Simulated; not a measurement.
The cell is La4Y2O9 on the sites of the B-type structure (relaxed group C2/m); cell and atoms were relaxed with r2SCAN. It is monoclinic, C2/m (No. 12); a = 13.729 Å, b = 3.853 Å, c = 8.983 Å, β = 103.1° in the conventional setting, 15.42 Å³ an atom. Around Y lie 7 O at 2.22–2.69 Å; around La lie 7 O at 2.34–2.83 Å; around La lie 7 O at 2.35–2.73 Å; around O lie 3 Y at 2.43–2.69 Å and 3 La at 2.68–2.83 Å; around O lie 4 La at 2.35–2.43 Å; around O lie 2 Y at 2.25 Å and 2 La at 2.36–2.39 Å; around O lie 2 Y at 2.22–2.43 Å and 2 La at 2.34 Å; around O lie 6 La at 2.67–2.73 Å.

```
Y La O
1.0
     6.86098   -1.92634   -0.22069
     6.86098    1.92634   -0.22069
    -1.75955    0.00000    8.80872
Y La O
2 4 9
Cartesian
  7.8388 0.0000 4.4223
  4.1236 0.0000 3.9451
  -1.1192 0.0000 7.0763
  9.2985 0.0000 1.0022
  2.6639 0.0000 7.3652
  13.0816 0.0000 1.2910
  1.8874 0.0000 3.0009
  11.3469 0.0000 -0.3124
  11.0628 0.0000 2.5737
  6.2907 0.0000 2.8375
  5.6717 0.0000 5.5298
  6.8610 0.0000 -0.2207
  0.6155 0.0000 8.6797
  0.8997 0.0000 5.7936
  10.0751 0.0000 5.3665
```

4 runs of the program on this cell differ in the functional (and in the settings that go with it). Levels are in eV from each run's valence top; v1 is the last filled band, c1 the first empty one.

Run A, mean stress +1.6 GPa (compression positive):
```
point     v4     v3     v2     v1    c1    c2
    Γ  -0.29  -0.23  -0.14  -0.06  4.10  4.35
    C  -0.39  -0.36  -0.24  -0.14  3.92  4.22
   Y₂  -0.52  -0.43  -0.25  -0.10  3.95  4.45
   M₂  -0.50  -0.45  -0.29  -0.27  4.22  4.46
```

Run B, mean stress 0.0 GPa (compression positive):
```
point     v4     v3     v2     v1    c1    c2
    Γ  -0.31  -0.25  -0.15  -0.07  4.57  4.80
    C  -0.41  -0.37  -0.25  -0.14  4.32  4.68
   Y₂  -0.53  -0.44  -0.26  -0.10  4.40  4.96
   M₂  -0.51  -0.46  -0.30  -0.28  4.66  4.93
```

Run C, mean stress -1.1 GPa (compression positive):
```
point     v4     v3     v2     v1    c1    c2
    Γ  -0.31  -0.24  -0.15  -0.04  6.48  6.75
    C  -0.42  -0.39  -0.24  -0.15  6.15  6.61
   Y₂  -0.54  -0.46  -0.25  -0.08  6.24  7.04
   M₂  -0.53  -0.50  -0.30  -0.28  6.58  6.87
```

Run D, mean stress -1.2 GPa (compression positive):
```
point     v4     v3     v2     v1    c1    c2
    Γ  -0.31  -0.24  -0.15  -0.04  5.74  5.99
    C  -0.42  -0.39  -0.24  -0.14  5.40  5.85
   Y₂  -0.54  -0.46  -0.24  -0.08  5.49  6.28
   M₂  -0.53  -0.49  -0.30  -0.28  5.83  6.11
```

Q: Match the runs to PBE, r2SCAN, HSE06, PBE0.

A: A is PBE, B is r2SCAN, C is PBE0, D is HSE06. In order of the gap: PBE 3.83, r2SCAN 4.21, HSE06 5.28, PBE0 6.03 eV. The stress vanishes for r2SCAN, which relaxed the cell.

These are computed values for a spin-unpolarised cell that may be hypothetical; none is a measurement.

The runs are scalar-relativistic, without spin-orbit coupling.

The program warns that its thresholds are loose for a hybrid's stress.

The meshes of the hybrids are coarse, so their gaps aren't converged to the digits shown.

Wall time of the runs with 15 atoms in the input: r2SCAN single point, 10 s; PBE band structure, 19 s; r2SCAN relaxation, 38 s; HSE06 single point, 2.2 min; PBE0 single point, 2.3 min; PBE relaxation, 5.4 min. They ran on one NVIDIA H100 GPU, with 2 threads of AMD EPYC 7R13 (Zen 3). Each time covers all that its run computed. The hosts were shared, so the times are rough. The program was a development build.
